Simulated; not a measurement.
The elements of this relaxed trial crystal are hidden behind letters.

```
lattice vectors (Å)
  -3.4924    3.4924    3.8921
   3.4924   -3.4924    3.8921
   3.4924    3.4924   -3.8921
fractional positions
X 0.8996 0.1425 0.2430
X 0.8996 0.6566 0.7570
X 0.1425 0.8996 0.2430
X 0.6566 0.8996 0.7570
Z 0.6873 0.1873 0.5000
Z 0.1873 0.6873 0.5000
Z 0.6435 0.6435 0.0000
```

Level of theory: DFT PBE, scalar-relativistic, plane waves, PAW. Cutoff 420 eV, Γ-centred 6×6×6 mesh (7-atom cell), Gaussian smearing of 0.10 eV, no spin polarisation.

* Space group: I4mm (No. 107)
* Conventional cell: a = 6.985 Å, c = 7.784 Å
* Volume per atom: 27.13 Å³
* Density: 3.05 g/cm³
* Energy over the elements: +0.15 eV/atom
* Gap on the 6×6×6 mesh of the 7-atom cell: 0 eV (a metal)

Energies are uncorrected and count from the elements' standard states at the same level.

Question: X is a p-block element of period 3 and Z is a p-block element of period 4. Which elements are they?

Answer: X = Si, Z = Se, so the formula is Si4Se3. Density times volume gives a mean mass of 3.05 × 27.13/1.6605 = 49.8 u per atom, and this set has 49.9 u. Around Si lie 2 Si at 2.40 Å, 1 Se at 2.44 Å, 1 Se at 2.62 Å and 1 Se at 2.87 Å; Se on a site of symmetry 2mm has 2 Si at 2.44 Å and 2 Si at 2.87 Å; Se on a site of symmetry 4mm is surrounded by 4 Si at 2.62 Å. Other sets within the hints have nearly the same mass, so mass alone doesn't settle it; this one was computed.

A structure relaxed within its symmetry needn't be a true minimum. Another cell of the same search, in Pmm2, lies 0.34 eV/atom lower, so this cell isn't the stable form at this level.

Timing: 3 of the runs behind this (PBE cell relaxation; inputs of 7 to 14 atoms) needed 84 s to 36 min of wall time each, on one thread of Intel Xeon at 2.5 GHz (Skylake/Cascade Lake). Launch command: `dft run input.yaml --threads 1 --pin off --max-ram 2560MiB --backend cpu --events-out ev --progress --plain --runs-dir out`. The hosts were shared, so the times are rough. The program was a development build.
